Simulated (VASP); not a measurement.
Write the native input for VASP 6.6.1 that does the following.

```
Task                   : relaxation of cell and atoms
Functional             : PBE
Potentials or basis    : VASP PAW PBE potentials, release 64 (Al, H)
Cutoff                 : 600 eV
k mesh                 : 6 × 6 × 8
Occupations            : gaussian, width 0.01 eV
Spin                   : no spin polarisation
Dipole correction      : no
Further INCAR settings : ALGO = Normal; EDIFF = 1e-06; IBRION = 2; EDIFFG = -0.001; NSW = 80; ISIF = 3
```

The structure of AlH3 lies in POSCAR:

```
AlH3
1.0
    6.5808012479      0.0000000000      0.0000000000
   -3.2904006239      5.6991410580      0.0000000000
    0.0000000000      0.0000000000      3.4297633816
Al H
3 9
Direct
    0.5000000000      0.0000000000      0.0000000000
    0.5000000000      0.5000000000      0.0000000000
    0.0000000000      0.5000000000      0.0000000000
    0.5000000000      0.0000000000      0.5000000000
    0.5870916709      0.7935458355      0.0000000000
    0.4129083291      0.2064541645      0.0000000000
    0.2064541645      0.7935458355      0.0000000000
    0.7935458355      0.2064541645      0.0000000000
    0.5000000000      0.5000000000      0.5000000000
    0.2064541645      0.4129083291      0.0000000000
    0.7935458355      0.5870916709      0.0000000000
    0.0000000000      0.5000000000      0.5000000000
```

The cell was built by a generator and needn't be a form met in nature.

The cell isn't the ideal one: cell and atoms relaxed tightly for response.

The input as run:

INCAR

```
SYSTEM = AlH3
PREC     = Accurate       ! precision mode
ENCUT    = 600            ! plane-wave cutoff, eV
EDIFF    = 1E-6           ! SCF threshold, eV
ISMEAR   = 0              ! smearing method
SIGMA    = 0.01           ! smearing width, eV
LREAL    = .False.        ! projectors in reciprocal space
LASPH    = .True.         ! aspherical terms in the spheres
NELM     = 100            ! most SCF steps
ALGO     = Normal         ! electronic algorithm
ISIF     = 3              ! what is computed and relaxed
LWAVE    = .False.        ! write WAVECAR
LCHARG   = .False.        ! write CHGCAR
GGA      = PE             ! functional
IBRION   = 2              ! ionic algorithm
NSW      = 80             ! ionic steps
EDIFFG   = -0.001         ! ionic threshold
```

KPOINTS

```
regular mesh
0
Gamma
  6 6 8
  0 0 0
```

Potentials or basis: VASP PAW PBE potentials, release 64 (Al, H).

The run is started by

```sh
$ cat potpaw_PBE.64/Al/POTCAR potpaw_PBE.64/H/POTCAR > POTCAR
$ mpirun -np 1 vasp_std > vasp.out
```

It gave:

- Relaxed volume: 10.71 Å³/atom
- Relaxed cell: a = 6.579 Å, b = 6.579 Å, c = 3.428 Å, α = 90.00°, β = 90.00°, γ = 120.00°
- Space group after relaxing (to 0.05 Å): P6/mmm (No. 191)
- Energy gained by relaxing: 0.0 meV/atom
- Ionic steps: 3
- Pressure after relaxing: 0.0 GPa
- Band gap on the k mesh: 2.21 eV, indirect (least direct gap 2.99 eV)

Run time: 81 s on 1 thread of Intel(R) Xeon(R) 6975P-C (Granite Rapids) (shared host), peak memory 0.3 GiB.
